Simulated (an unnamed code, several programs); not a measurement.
An ordered 4-atom cell of Cd2SeO on the wurtzite lattice (P3m1), relaxed with r2SCAN in the unnamed code (plane waves, PAW): the symmetry is P3m1 (No. 156, trigonal); a = 3.933 Å, c = 6.549 Å in the conventional setting, 21.93 Å³ an atom. O has 4 Cd at 2.17–2.33 Å; Se has 4 Cd at 2.58–2.65 Å; Cd has 1 O at 2.17 Å and 3 Se at 2.58 Å; Cd has 3 O at 2.33 Å and 1 Se at 2.65 Å. The cell was then scaled with its shape and fractional coordinates held, which makes it stiffer than a relaxed compression. All values are calculated for a non-magnetic cell, which may be hypothetical.

```tsv
V (Å³/atom)	E (meV/atom)
20.614	19.96
21.930	0.00
22.587	4.27
23.245	16.10
```

Question: Pass a cubic E = c₀ + c₁u + c₂u² + c₃u³, with u = V − 22.094 Å³, through these points.

Answer: c₀ = 0.28, c₁ = +3.372, c₂ = 9.996, c₃ = -0.8559 (meV and Å³).

Question: Where is the minimum, and what bulk modulus follows?

Answer: dE/du = 0 at u = -0.165, so V₀ = 21.93 Å³. B = V₀ d²E/dV² = 21.93 × (2c₂ + 6c₃u) = 21.93 × 20.841 = 457 meV/Å³, and 1 meV/Å³ is 0.16022 GPa: 73 GPa. A third-order Birch-Murnaghan fit to all five points gives 21.93 Å³ and 73 GPa.

Question: Predict the energy and the pressure at the withheld volume, 21.272 Å³.

Answer: With u = -0.822: E ≈ 4.74 meV and P = −dE/dV ≈ +2.37 GPa. The run gives 4.68 meV and, from its stress, +2.36 GPa.

Cost: 5 of the runs behind this (r2SCAN single point; inputs of 4 atoms) needed 8.7 to 10 s of wall time each (median 8.8 s), on 2 threads of Arm Neoverse V1. Launch command: `dft run input.yaml --threads 2 --pin off --max-ram 2764MiB --backend cpu --events-out ev --progress --plain --runs-dir out`. The hosts were shared, and the unnamed code was a development build.
